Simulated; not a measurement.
An input:

```yaml
crystal:
  lattice:
    - [2.8623889064, 0.0, 0.0]
    - [-1.4311944532, 2.4789015085, 0.0]
    - [0.0, 0.0, 9.688753235]
  atoms:
    - { symbol: Pt, position: [1.0, 0.0, 0.0], spin: 1.0 }
    - { symbol: Pt, position: [1.0, 0.0, 0.5], spin: 1.0 }
    - { symbol: Pt, position: [0.3333333333, 0.6666666667, 0.25], spin: 1.0 }
    - { symbol: Pt, position: [0.6666666667, 0.3333333333, 0.75], spin: 1.0 }
hamiltonian:
  xc: r2scan
  pseudopotentials:
    kind: paw
    paw:
      Pt: "pseudopotentials/Pt.paw"
basis:
  ecutwfc: 500
  fft_grid_basis: typed
kpoints:
  mp_grid: { grid: [17, 17, 5], shift: [0, 0, 0] }
magnetization:
  spin_polarized: true
scf:
  occupations: { method: fermi_dirac, width: 0.05 }
output:
  stress: true
```

Terminal output

```
Engine: dft, x86_64-unknown-linux-gnu
Pseudopotentials: kind: paw
Pseudopotential: Pt, paw, valence charge 18, recommended cutoff 500 eV (meta_gga) 
Functional definition: r2SCAN
  parameter k0 = 0.174
  parameter k1 = 0.065
  parameter a1 = 4.9479
  exchange = r2scan_x(k0 = k0, k1 = k1, a1 = a1)
  correlation = r2scan_c
Crystal: 4 atoms, lattice volume = 68.747 Å³
Basis set: ecut = 500 eV, 1739 PW (Γ), exchange–correlation on 96×96×288 points (64 copies of the dense FFT grid, shifted against one another)
Bands: 46, of which v1, the nominal top of the filled ones, is band 36 counted from 1 (35 counted from 0)
Symmetry: 24 space group operations
Space group: P63/mmc (ITA 194), of the structure as read, at distance tolerance 4.1e-5 Å
Magnetic group: BNS 194.263 (UNI 1493), of the structure as read, at distance tolerance 4.1e-5 Å
k-points: 99 of 1445
Non-local potential: Pt, projectors of the file, l = 0: 3, l = 1: 2, l = 2: 2, l = 3: 1
PAW form: soft (Blöchl's): semilocal exchange-correlation on the pseudo side does not see the compensation charge
PAW frozen core: Pt, regenerated for the run's functional (the file was generated under x = pbe(κ = 0.804, μ = 0.2195149727645171), c = pbe(β = 0.06672455060314922))
PAW one-centre angular grid: Pt, 590 points (default); XC on 160 Gauss nodes
Initial density: superposition of atomic densities (chi_scale 0.1, normalization cell)
Starting moments: Σ|m| = 4 μB on 4 of 4 sites
Initial wavefunctions: pseudopotential atomic-orbital guess
Functional: x = r2scan, c = r2scan; τ floored in thin density (d = 2e-4 eV/Å³)
iter 1 solved again at ethr=2.68e-3 eV; its pass at ethr=3.10e-3 eV (dr2=1.93e0 eV) is discarded
SCF iter   1: F=—  HF=-50146.673573 eV  |F-HF|=—  |Δ(HF+E_count)|=         —  Δρ=3.38e-2 (↑3.38e-2 ↓2.93e-2)  dr2=2.51e0  dr2_τ=3.72e-2  dr2_m=7.93e-2  M=2.662 μB ∫|m|=2.738 μB  β_m=0.90  ethr=2.68e-3  ⟨swp⟩=2.0  Hψ=47633  notcnv=0
Mixer restart at iter 1: flushing history
spin=Collinear: Kerker preconditioning applied to the charge; magnetization (m = ρ↑ − ρ↓) channel mixes plain (no charge-response kernel on spin).
SCF iter   2: F=—  HF=-50145.971246 eV  |F-HF|=—  |Δ(HF+E_count)|=   7.02e-1  Δρ=1.83e-2 (↑1.76e-2 ↓1.83e-2)  dr2=7.99e-1  dr2_τ=2.01e-2  dr2_m=7.75e-3  M=2.444 μB ∫|m|=2.649 μB  β_m=1.00  ethr=2.68e-3  ⟨swp⟩=2.0  Hψ=14890  notcnv=0  κ⁻¹=1.0e0(r=1)
...
SCF iter  40: F=-50146.483063 eV  HF=-50146.483063 eV  |F-HF|=4.37e-11  |Δ(HF+E_count)|=  1.46e-11  Δρ=3.64e-7 (↑3.64e-7 ↓3.48e-7)  dr2=1.25e-10  dr2_τ=9.11e-12  dr2_m=3.34e-11  M=1.835 μB ∫|m|=1.991 μB  ethr=1.00e-12  ⟨swp⟩=1.0  Hψ=27305  notcnv=0
SCF 1 converged in 40 iterations: F = -50146.483063 eV  dr2 = 1.25e-10
at 11 of the mixer's solves, the last at iteration 28, it left a direction of its history that read negative out of its fit and stepped the other way along it
SCF converged after 40 iterations
Magnetization: 1.8347 μB (36.9174 up, 35.0826 down)
Absolute magnetization: 1.9912 μB (∫|ρ↑−ρ↓|, with the PAW one-centre terms)
Spin contamination: 0.0116 ħ² per cell (⟨S²⟩ above its minimum at these occupations)
Per-site moments (μB) at R_I (Å): [(0.47009018232911964, 1.1807354239011558), (0.47009018232911964, 1.1807354239011558), (0.48084590816110795, 1.1807354239011558), (0.48084590816110795, 1.1807354239011558)]
Free energy (F): -50146.483063 eV
Harris-Foulkes:  -50146.483063 eV  (|F-HF|=4.37e-11)
Internal energy: -50146.433098 eV  (E = F + TS)
E sigma→0 (E₀):  -50146.458081 eV
Entropy (-TS):   -0.049964 eV (-12.491 meV/atom)
Fermi energy:    19.361304 eV
--- Per-component energies (eV) ---
  E_band       = -817.236161
  E_kinetic    = 2537.615229
  E_local      = -6557.027642  (includes V_loc(G=0)·N_el)
  E_nonlocal   = 809.589997
  E_hartree    = 2418.584364
  E_xc         = -994.213729
  E_vxc        = -1341.079197  (∫ρ·V_xc dr)
  E_paw        = -37918.894403  (= ΣΔE_a)
  E_vpaw       = -1189.455909  (= ΣTr[D̂ρ^β])
  E_aug_tail   = 0.000583  (compensation charges beyond the density's cutoff)
  E_vtau       = 85.951075  (kinetic-family band-sum trace: ∫τ·v_τ [+ j·A + Jᵃ·Aᵃ] dr)
  E_ewald      = -10441.161522
  E_core_change = -0.925978  (= ΣΔE_core)
  E_smearing   = -0.049964  (= −TS)
  E_closure    = 0.000000  (closes the sum)
  Σ components = -50146.483063   (vs F -50146.483063, Δ=0.00e0)
--- Stress (GPa, compression-positive) ---
      -21.448472       0.000000      -0.000000
        0.000000     -21.448472       0.000000
       -0.000000       0.000000     -21.668595
  P = ⅓ Tr σ = -21.5218 GPa (-215.218 kbar)
--- Band table (eV; the first three rows and the last of 198) ---
  k-point 0 ↑: bands = ["-80.9028", "-80.9004", "-80.8751", "-80.8727", "-34.6462", "-34.5333", "-34.4813", "-34.4386", "-34.4386", "-34.4249", "-34.4249", "-34.4137", "-34.4137", "-34.4000", "-34.4000", "-34.3662", "10.2988", "12.0492", "12.0520", "12.8392", "15.6388", "15.6948", "15.7075", "15.9734", "15.9734", "16.0039", "16.0039", "16.2400", "16.2400", "16.3079", "16.3079", "17.5325", "17.5325", "18.0332", "18.0332", "18.3467", "18.3467", "18.9722", "18.9722", "19.3671", "23.8533", "31.6467", "31.7598", "34.8808", "35.1793", "36.1353"]
  k-point 1 ↑: bands = ["-80.9026", "-80.9007", "-80.8749", "-80.8730", "-34.6397", "-34.5571", "-34.4574", "-34.4378", "-34.4378", "-34.4273", "-34.4273", "-34.4113", "-34.4113", "-34.4008", "-34.4008", "-34.3729", "10.3855", "11.5369", "12.4637", "12.8343", "15.5309", "15.6708", "15.9907", "15.9907", "16.0228", "16.0228", "16.0870", "16.2168", "16.2168", "16.2797", "16.2797", "17.5736", "17.5736", "17.9545", "17.9545", "18.4442", "18.4442", "18.8511", "18.9266", "18.9266", "24.5274", "29.7966", "33.3523", "34.9685", "35.3176", "35.7815"]
  k-point 2 ↑: bands = ["-80.9020", "-80.9013", "-80.8743", "-80.8735", "-34.6209", "-34.5919", "-34.4353", "-34.4353", "-34.4315", "-34.4315", "-34.4219", "-34.4071", "-34.4071", "-34.4033", "-34.4033", "-34.3922", "10.6393", "11.0384", "12.7046", "12.8049", "15.5431", "15.6094", "16.0341", "16.0341", "16.0573", "16.0573", "16.1797", "16.1797", "16.2150", "16.2150", "16.8300", "17.6794", "17.6794", "17.8164", "17.8164", "17.8272", "18.6249", "18.6249", "18.8009", "18.8009", "26.0330", "27.8583", "34.4487", "35.0855", "35.3000", "35.4524"]
  k-point 98 ↓: bands = ["-80.5412", "-80.5412", "-80.5217", "-80.5217", "-34.2265", "-34.2234", "-34.2063", "-34.2035", "-34.1806", "-34.1737", "-34.1601", "-34.1503", "-34.0393", "-34.0381", "-34.0167", "-34.0089", "14.6446", "14.6475", "14.8790", "14.9360", "15.2741", "15.3179", "15.5238", "15.6092", "16.2208", "16.2220", "16.2547", "16.4129", "17.3043", "17.3703", "17.9657", "18.0375", "19.1346", "19.2678", "19.4673", "19.4985", "23.8493", "24.1698", "24.2544", "24.5659", "25.5665", "26.0675", "27.5189", "28.1662", "29.0078", "29.3425"]
```

Cost: a run of the r2SCAN equation of state behind this (4 atoms in its input) needed 42 s (wall time) on 2 threads of Arm Neoverse V2, with a peak memory of 0.8 GiB. Launch command: `dft run input.yaml --threads 2 --pin off --max-ram 6144MiB --backend cpu --events-out ev --progress --plain --runs-dir out`. The host was shared, and the program was a development build.
